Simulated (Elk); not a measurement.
## ThTe: Fourier components of the all-electron density

```xyz
2
Lattice="3.8514 0.0000 0.0000 0.0000 3.8514 0.0000 0.0000 0.0000 3.8514" Properties=species:S:1:pos:R:3 pbc="T T T"
Th    1.9257    1.9257    1.9257
Te    0.0000    0.0000    0.0000
```

Atom numbers follow the list: Th1, Te2.

The cell was built from the prototype and relaxed in the same program, and has space group Pm-3m; it needn't be a known or the stable phase.

No spin–orbit coupling, which matters for the heavy atoms here.

Level of theory: DFT, PBE, all-electron APW+lo, Dirac cores, scalar-relativistic bands in Elk 11.2.3 with local patches.

Numerical set-up: a Γ-centred 9×9×9 k mesh, Fermi–Dirac smearing of 0.0544 eV, R·Kmax = 8 on the mean sphere radius, lmax = 10, no spin polarisation; local orbitals for empty d or f shells were added to the species files; no run of a second program bears this one out, and levels, gaps and moments can depend on Elk's basis and start.

|F| is in electrons for the cell listed above (2 atoms), for atoms at rest (no thermal factor, no anomalous dispersion); h k l refer to that cell's reciprocal vectors, one member of each set of equal d and |F|.

Q: List the first reflections with d and |F|.

A: 
```
  h k l  count   d (Å)  sin θ/λ (1/Å)  F modulus (e)
  1 0 0      6  3.8514          0.130          34.98
 1 -1 0     12  2.7233          0.184         118.97
  1 1 1      8  2.2236          0.225          32.65
  0 0 2      6  1.9257          0.260         108.29
  1 2 0     24  1.7224          0.290          31.23
 1 -2 1     24  1.5723          0.318         100.80
 0 2 -2     12  1.3617          0.367          95.14
  0 3 0      6  1.2838          0.389          28.98
 1 -2 2     24  1.2838          0.389          28.84
  3 1 0     24  1.2179          0.411          90.49
 1 -3 1     24  1.1612          0.431          28.11
2 -2 -2      8  1.1118          0.450          86.47
```

Q: What is F(000)?

A: The number of electrons in the cell, 142.

Time and hardware: a run of the Elk calculation behind this (2 atoms in its input) took 64 s of wall time on one thread of Intel Xeon 6975P-C (Granite Rapids). Launch command: `OMP_NUM_THREADS=1 elk`. The host was shared with other jobs, which can slow a run.
